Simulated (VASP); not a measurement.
# BeTe (P1) in VASP: single point with PBE

Aim: the single point of BeTe with PBE.

All numbers are computed with VASP 6.6.1; they aren't measurements. Logs are shortened: lines on timing, memory, paths and dates and some standing lists are left out, and cuts for length are marked.

### Step 1. The structure

The typed cell holds 8 atoms: a = 6.818 Å, b = 6.980 Å, c = 3.962 Å, α = 90.82°, β = 73.53°, γ = 100.14°.

The cell was built by a generator and needn't be a form met in nature.

### Step 2. Single point, PBE

File INCAR:

```
SYSTEM = BeTe
PREC     = Accurate       ! precision mode
ENCUT    = 520            ! plane-wave cutoff, eV
EDIFF    = 1E-7           ! SCF threshold, eV
ISMEAR   = -1             ! smearing method
SIGMA    = 0.1            ! smearing width, eV
LREAL    = .False.        ! projectors in reciprocal space
LASPH    = .True.         ! aspherical terms in the spheres
NELM     = 80             ! most SCF steps
ALGO     = Fast           ! electronic algorithm
ISIF     = 2              ! what is computed and relaxed
LWAVE    = .False.        ! write WAVECAR
LCHARG   = .False.        ! write CHGCAR
GGA      = PE             ! functional
NBANDS   = 26             ! bands
```

File KPOINTS:

```
Automatic mesh
0
Gamma
  3 3 5
  0.5 0.5 0
```

File POSCAR:

```
BeTe
1.0
   -2.8070690000      5.5744540000      2.7430920000
    2.8170950000     -2.8872420000      5.6962400000
    2.8009960000      2.8015810000     -0.0347810000
Be Te
4 4
Direct
    0.0135540000      0.0191630000      0.9600980000
    0.9982310000      0.4954700000      0.4905380000
    0.4938080000      0.7521920000      0.7637010000
    0.5115830000      0.2648620000      0.2538080000
    0.1184420000      0.2013170000      0.4085880000
    0.1172700000      0.6894850000      0.9389200000
    0.6239480000      0.9219500000      0.1818980000
    0.6270220000      0.4482450000      0.6700660000
```

Potentials or basis: VASP PAW PBE potentials, release 64 (Be, Te).

Launch:

```bash
$ cat potpaw_PBE.64/Be/POTCAR potpaw_PBE.64/Te/POTCAR > POTCAR
$ mpirun -np 1 vasp_std > vasp.out
```

OUTCAR:

```text
SYSTEM = BeTe
   PREC = Accurate
   ENCUT = 520
   EDIFF = 1E-7
   ISMEAR = -1
   LREAL = .False.
   LASPH = .True.
   NELM = 80
   ISIF = 2
   GGA = PE

 ion  position               nearest neighbor table
   1  0.014  0.019  0.960-   5 2.37   5 2.40   6 2.52   7 2.52
   2  0.998  0.495  0.491-   5 2.33   8 2.39   6 2.44   6 2.45
   3  0.494  0.752  0.764-   7 2.31   6 2.42   8 2.43   7 2.46
   4  0.512  0.265  0.254-   8 2.30   8 2.51   5 2.53   7 2.63
   5  0.118  0.201  0.409-   2 2.33   1 2.37   1 2.40   4 2.53
   6  0.117  0.689  0.939-   3 2.42   2 2.44   2 2.45   1 2.52
   7  0.624  0.922  0.182-   3 2.31   3 2.46   1 2.52   4 2.63
   8  0.627  0.448  0.670-   4 2.30   2 2.39   3 2.43   4 2.51

  LATTYP: Found a triclinic cell.
 ALAT       =     6.8451293722
 B/A-ratio  =     0.9959681583
 C/A-ratio  =     1.1652614286
 COS(alpha) =     0.0132032211
 COS(beta)  =     0.2933617571
 COS(gamma) =     0.8318413144

  Lattice vectors:

 A1 = (  -5.6080650000,   2.7728730000,   2.7778730000)
 A2 = (  -2.8070690000,   5.5744540000,   2.7430920000)
 A3 = (  -5.6180910000,   0.0856610000,  -5.6614590000)

Analysis of symmetry for initial positions (statically):
=====================================================================
 Subroutine PRICEL returns:
 Original cell was already a primitive cell.

 Routine SETGRP: Setting up the symmetry group for a
 triclinic supercell.

 Subroutine GETGRP returns: Found  1 space group operations
 (whereof  1 operations were pure point group operations)
 out of a pool of  2 trial point group operations.

The static configuration has the point symmetry C_1 .

Analysis of symmetry for dynamics (positions and initial velocities):
=====================================================================
 Subroutine PRICEL returns:
 Original cell was already a primitive cell.

 Routine SETGRP: Setting up the symmetry group for a
 triclinic supercell.

 Subroutine GETGRP returns: Found  1 space group operations
 (whereof  1 operations were pure point group operations)
 out of a pool of  2 trial point group operations.

The dynamic configuration has the point symmetry C_1 .

 Subroutine INISYM returns: Found  1 space group operations
 (whereof  1 operations are pure point group operations),
 and found     1 'primitive' translations

----------------------------------------------------------------------------------------

                                     Primitive cell

  volume of cell :     177.8352

  direct lattice vectors                    reciprocal lattice vectors
    -2.807069000  5.574454000  2.743092000    -0.089172745  0.090269661  0.089855492
     2.817095000 -2.887242000  5.696240000     0.044304377 -0.042656096  0.132022508
     2.800996000  2.801581000 -0.034781000     0.223090756  0.133366645 -0.042731007

  length of vectors
     6.817530894  6.979924122  3.961772887     0.155481187  0.145644646  0.263404795

  position of ions in fractional coordinates (direct lattice)
     0.013554000  0.019163000  0.960098000
     0.998231000  0.495470000  0.490538000
     0.493808000  0.752192000  0.763701000
     0.511583000  0.264862000  0.253808000
     0.118442000  0.201317000  0.408588000
     0.117270000  0.689485000  0.938920000
     0.623948000  0.921950000  0.181898000
     0.627022000  0.448245000  0.670066000

  ion indices of the primitive-cell ions
   primitive index   ion index
                 1           1
                 2           2
                 3           3
                 4           4
                 5           5
                 6           6
                 7           7
                 8           8

----------------------------------------------------------------------------------------

 KPOINTS: Automatic mesh

Automatic generation of k-mesh.
 Grid dimensions read from file:
 generate k-points for:    3    3    5

 Generating k-lattice:

  Cartesian coordinates                     Fractional coordinates (reciprocal lattice)
    -0.029724248  0.030089887  0.029951831     0.333333333  0.000000000  0.000000000
     0.014768126 -0.014218699  0.044007503    -0.000000000  0.333333333  0.000000000
     0.044618151  0.026673329 -0.008546201    -0.000000000  0.000000000  0.200000000

  Length of vectors
     0.051827062  0.048548215  0.052680959

  Shift w.r.t. Gamma in fractional coordinates (k-lattice)
     0.500000000  0.500000000  0.000000000

 Subroutine IBZKPT returns following result:
 ===========================================

 Found     23 irreducible k-points:

 Following reciprocal coordinates:
            Coordinates               Weight
  0.166667  0.166667  0.000000      2.000000
  0.500000  0.166667  0.000000      2.000000
 -0.166667  0.166667 -0.000000      2.000000
  0.166667  0.500000  0.000000      2.000000
  0.500000  0.500000  0.000000      1.000000
  0.166667  0.166667  0.200000      2.000000
[... 15 lines left out ...]
  0.500000 -0.166667  0.400000      2.000000
 -0.166667 -0.166667  0.400000      2.000000
   k-points           NKPTS =     23   k-points in BZ     NKDIM =     23   number of bands    NBANDS=     26
   number of dos      NEDOS =    301   number of ions     NIONS =      8
   total plane-waves  NPLWV =  87480
   dimension x,y,z NGX =    54 NGY =   54 NGZ =   30
   dimension x,y,z NGXF=   108 NGYF=  108 NGZF=   60
   ions per type =               4   4
   NGX,Y,Z   is equivalent  to a cutoff of  13.17, 12.86, 12.59 a.u.
   NGXF,Y,Z  is equivalent  to a cutoff of  26.34, 25.72, 25.18 a.u.
 SYSTEM =  BeTe
   PREC   = accura    normal or accurate (medium, high low for compatibility)
   ISTART =      0    job   : 0-new  1-cont  2-samecut
   ICHARG =      2    charge: 1-file 2-atom 10-const
   ISPIN  =      1    spin polarized calculation?
   LNONCOLLINEAR =      F non collinear calculations
   LSORBIT =      F    spin-orbit coupling
   LASPH  =      T    aspherical Exc in radial PAW
   ENCUT  =  520.0 eV  38.22 Ry    6.18 a.u.  12.68 12.98  7.37*2*pi/ulx,y,z
   NELM   =     80;   NELMIN=  2; NELMDL= -5     # of ELM steps
   EDIFF  = 0.1E-06   stopping-criterion for ELM
   LREAL  =      F    real-space projection
   EDIFFG = 0.1E-05   stopping-criterion for IOM
   NSW    =      0    number of steps for IOM
   IBRION =     -1    ionic relax: 0-MD 1-quasi-New 2-CG
   NFREE  =      0    steps in history (QN), initial steepest desc. (CG)
   ISIF   =      2    stress and relaxation
   ISYM   =      2    0-nonsym 1-usesym 2-fastsym
   POTIM  = 0.5000    time-step for ionic-motion
   TEBEG  =    0.0;   TEEND  =   0.0 temperature during run
   PSTRESS=    0.0 pullay stress
   NELECT =      32.0000    total number of electrons
   NUPDOWN=      -1.0000    fix difference up-down
   EMIN   =  10.00;   EMAX   =-10.00  energy-range for DOS
   EFERMI =   0.00;   METHOD = LEGACY
   ISMEAR =    -1;   SIGMA  =   0.10  broadening in eV -4-tet -1-fermi 0-gaus
   EFERMI_NEDOS =   21; number of points for ismear=-14 and -15
   IALGO  =     68    algorithm
   IMIX   =      4    mixing-type and parameters
     AMIX     =   0.40;   BMIX     =  1.00
     AMIX_MAG =   1.60;   BMIX_MAG =  1.00
  volume/ion in A,a.u.               =      22.23       150.01
  Fermi-wavevector in a.u.,A,eV,Ry     =   0.924242  1.746564 11.622405  0.854223
  Thomas-Fermi vector in A             =   2.049966
   LORBIT       =      0    0 simple, 1 ext, 2 COOP (PROOUT), +10 PAW based schemes
   GGA     = PE    functional components
   LHFCALC =     F    Hartree Fock is set to
   AEXX    =    0.0000 exact exchange contribution
   IVDW    =     0    specifies the selected vdW correction
   LEPSILON=     F    determine dielectric tensor
   LRPA    =     F    only Hartree local field effects (RPA)
 non-spin polarized calculation
 RMM-DIIS sequential band-by-band and
  energy-cutoff  :      520.00
  volume of cell :      177.84
 maximum number of plane-waves:      4811
 NGX is ok and might be reduce to    54
   NGX = 25   NGY = 25   NGZ = 15

 number of electron      31.9999999 magnetization

 Free energy of the ion-electron system (eV)
  ---------------------------------------------------
  ext. energy  EPLUGINS =         0.00000000
  ---------------------------------------------------
  free energy    TOTEN  =       -30.09466478 eV

  energy without entropy =      -30.09465333  energy(sigma->0) =      -30.09465905

 E-fermi :   6.0747     XC(G=0):  -9.0746

 val. band max:        5.0178816942   @ k =  -0.1667   0.1667  -0.0000
 cond. band min:       7.1500667093   @ k =   0.5000   0.5000   0.4000
 fundamental gap:      2.1321850151
 Fermi energy:         6.0747217180

 k-point     1 :       0.1667    0.1667    0.0000
  band No.  band energies     occupation
      1      -7.0661      2.00000
      2      -6.1282      2.00000
      3      -5.8747      2.00000
      4      -5.3389      2.00000
      5       0.0686      2.00000
      6       0.1966      2.00000
[... 18 lines left out ...]
     25       9.8726      0.00000
     26      10.0484      0.00000

 k-point     2 :       0.5000    0.1667    0.0000
  band No.  band energies     occupation
      1      -6.6745      2.00000
      2      -6.5228      2.00000
      3      -5.9373      2.00000
      4      -5.4306      2.00000
      5      -0.2160      2.00000
      6       0.1825      2.00000
[... 18 lines left out ...]
     25       9.7047      0.00000
     26      10.0967      0.00000

 k-point     3 :      -0.1667    0.1667   -0.0000
  band No.  band energies     occupation
      1      -7.1111      2.00000
      2      -5.9931      2.00000
      3      -5.7318      2.00000
      4      -5.5888      2.00000
      5      -0.1523      2.00000
      6       0.0251      2.00000
[... 18 lines left out ...]
     25       9.8236      0.00000
     26      10.2688      0.00000

 k-point     4 :       0.1667    0.5000    0.0000
  band No.  band energies     occupation
      1      -6.7703      2.00000
      2      -6.5249      2.00000
      3      -5.7804      2.00000
      4      -5.4803      2.00000
      5       0.1405      2.00000
      6       0.6543      2.00000
[... 18 lines left out ...]
     25      11.0216      0.00000
     26      11.2042      0.00000

 k-point     5 :       0.5000    0.5000    0.0000
  band No.  band energies     occupation
      1      -6.4886      2.00000
      2      -6.3538      2.00000
      3      -6.0711      2.00000
      4      -5.8528      2.00000
      5       1.0041      2.00000
      6       1.1418      2.00000
[... 18 lines left out ...]
     25      10.0490      0.00000
     26      10.3253      0.00000

 k-point     6 :       0.1667    0.1667    0.2000
  band No.  band energies     occupation
      1      -6.8804      2.00000
      2      -5.9291      2.00000
      3      -5.6193      2.00000
      4      -5.3044      2.00000
      5       0.0509      2.00000
      6       0.4290      2.00000
[... 398 lines left out ...]
 k-point    20 :      -0.1667    0.5000    0.4000
  band No.  band energies     occupation
      1      -5.9478      2.00000
      2      -5.7780      2.00000
      3      -5.5743      2.00000
      4      -5.3743      2.00000
      5      -0.2717      2.00000
      6      -0.0699      2.00000
[... 18 lines left out ...]
     25      10.6613      0.00000
     26      11.5822      0.00000

 k-point    21 :       0.1667   -0.1667    0.4000
  band No.  band energies     occupation
      1      -6.2841      2.00000
      2      -5.6133      2.00000
      3      -5.4610      2.00000
      4      -5.2267      2.00000
      5      -0.0615      2.00000
      6       0.2901      2.00000
[... 18 lines left out ...]
     25      10.7953      0.00000
     26      11.3295      0.00000

 k-point    22 :       0.5000   -0.1667    0.4000
  band No.  band energies     occupation
      1      -6.1286      2.00000
      2      -5.6976      2.00000
      3      -5.5137      2.00000
      4      -5.3090      2.00000
      5      -0.1777      2.00000
      6       0.2702      2.00000
[... 18 lines left out ...]
     25      11.0020      0.00000
     26      11.2184      0.00000

 k-point    23 :      -0.1667   -0.1667    0.4000
  band No.  band energies     occupation
      1      -6.0789      2.00000
      2      -5.7225      2.00000
      3      -5.5098      2.00000
      4      -5.3628      2.00000
      5       0.2588      2.00000
      6       0.3437      2.00000
[... 18 lines left out ...]
     25      10.6812      0.00000
     26      10.9132      0.00000

------------------------ aborting loop because EDIFF is reached ----------------------------------------

  FORCE on cell =-STRESS in cart. coord.  units (eV):
  Direction    XX          YY          ZZ          XY          YZ          ZX
  --------------------------------------------------------------------------------------
  -------------------------------------------------------------------------------------
  Total        2.5715458      2.5312996      1.6937249      1.0749973      2.0886715      1.0503978
  in kB       23.1679183     22.8053270     15.2593353      9.6850113     18.8175424      9.4633864
  external PRESSURE =      20.4108602 kB  Pullay stress =       0.0000000 kB

 VOLUME and BASIS-vectors are now :
 -----------------------------------------------------------------------------
  energy-cutoff  :      520.00
  volume of cell :      177.84
      direct lattice vectors                 reciprocal lattice vectors
    -2.807069000  5.574454000  2.743092000    -0.089172745  0.090269661  0.089855492
     2.817095000 -2.887242000  5.696240000     0.044304377 -0.042656096  0.132022508
     2.800996000  2.801581000 -0.034781000     0.223090756  0.133366645 -0.042731007

 POSITION                                       TOTAL-FORCE (eV/Angst)
 -----------------------------------------------------------------------------------
      2.70517      2.71002      0.11294         0.089693     -0.075008     -0.891809
     -0.03232      5.50833      5.54349         0.386390     -0.298663      0.665435
      2.87197      2.72052      5.61266        -0.491023     -0.448362     -0.269126
      0.02101      2.79814      2.90321        -0.726075     -0.609587     -0.878610
      1.37911      1.22369      1.45744        -0.478243      0.892049      0.029089
      4.24307      1.29347      4.21650        -0.197498     -0.102337      0.321992
      1.35525      1.32588      6.95687         0.792299     -0.015271      1.256012
      1.37951      4.07836      4.24998         0.624456      0.657179     -0.232984
 -----------------------------------------------------------------------------------
    total drift:                               -0.000444     -0.000104      0.000150

  FREE ENERGIE OF THE ION-ELECTRON SYSTEM (eV)
  ---------------------------------------------------
  free  energy   TOTEN  =       -30.0946647777 eV

  energy  without entropy=      -30.0946533255  energy(sigma->0) =      -30.09465905
```

Run time: 88 s. Hardware: 1 thread of Intel Xeon 6975P-C (Granite Rapids), shared host; peak memory 0.33 GiB.

What came out:

* Free energy: -30.0947 eV
* Pressure: 2.0 GPa
* Largest force: 1.485 eV/Å
* Band gap on the k mesh: 2.13 eV, indirect (least direct gap 2.57 eV)

Forces in eV/Å, atoms in the order of the input:
```
Be   0.090 -0.075 -0.892
Be   0.386 -0.299  0.665
Be  -0.491 -0.448 -0.269
Be  -0.726 -0.610 -0.879
Te  -0.478  0.892  0.029
Te  -0.197 -0.102  0.322
Te   0.792 -0.015  1.256
Te   0.624  0.657 -0.233
```

Levels at points of the mesh, in eV from the valence-band top:
```csv
k point,band 13,band 14,band 15,band 16,band 17,band 18,band 19,band 20
"(0.50, 0.50, 0.00)",-1.66,-1.53,-0.70,-0.55,2.77,2.85,3.89,4.01
```

Caveat: spin-orbit coupling is left out, which moves the levels of the heavy elements; forces of over 1 eV/Å show positions far from the minimum, so gaps and moduli don't describe the material at rest.
